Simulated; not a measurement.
AlRu: convergence with smearing width

Input of the first run (smearing width 0.3 eV); the others differ in this setting and in those tied to it:

File input.yaml:

```yaml
crystal:
  lattice:
    - [2.85071093, 0.0, 0.0]
    - [0.0, 2.85071093, 0.0]
    - [0.0, 0.0, 3.86602858]
  atoms:
    - { symbol: Al, position: [0.485826, 0.515476, 0.510569] }
    - { symbol: Ru, position: [0.004716, 0.008838, 0.013862] }
hamiltonian:
  xc: lda
  pseudopotentials: { kind: paw }
kpoints:
  mp_grid: { grid: [7, 7, 5] }
scf:
  occupations: { method: methfessel_paxton, width: 0.3 }
output:
  forces: true
  stress: true
  eigenvalues: true
```

Potentials or basis: built-in PAW.

Launch:

```sh
$ dft run input.yaml --threads 2 --pin off --max-ram 5632MiB --backend cpu --events-out ev --progress --plain --runs-dir out
```

The cell isn't the ideal one: atoms moved at random, drawn with an rms of 0.05 Å.

The cell was built by a generator and needn't be a form met in nature.

Hardware: 2 threads of Arm Neoverse V2, on a shared host.

Task: The values tried are 0.3 eV, 0.2 eV, 0.15 eV, 0.1 eV, 0.05 eV, 0.025 eV, 0.01 eV, 0.005 eV, loosest first. From which on does the largest force stay within 0.005 eV/Å of the tightest run that finished?

Result: From 0.1 eV on.

```csv
smearing width,"energy less the tightest run, at zero smearing (meV/atom)",largest force (eV/Å),SCF cycles,CPU time (s),peak memory (GiB)
0.3 eV,-1.23,0.094,6,3.2,0.33
0.2 eV,-0.67,0.094,6,3.2,0.33
0.15 eV,-0.49,0.093,6,3.2,0.33
0.1 eV,-0.36,0.092,5,3.1,0.33
0.05 eV,-0.06,0.089,6,3.3,0.33
0.025 eV,-0.03,0.087,6,3.3,0.33
0.01 eV,0.00,0.088,6,3.2,0.33
0.005 eV,0.00,0.088,7,3.4,0.33
```

Against the tightest run, the energy stays within 1 meV/atom from 0.2 eV on. Narrower smearing needs a denser k mesh, so at a fixed mesh the narrowest width isn't the most accurate. The tightest run that finished is the yardstick and may itself not be fully converged.

Caveat, for the tightest run too: the PAW data sets come from PBE, with cores solved anew for the run's functional, which leaves a small shift of forces and pressure.
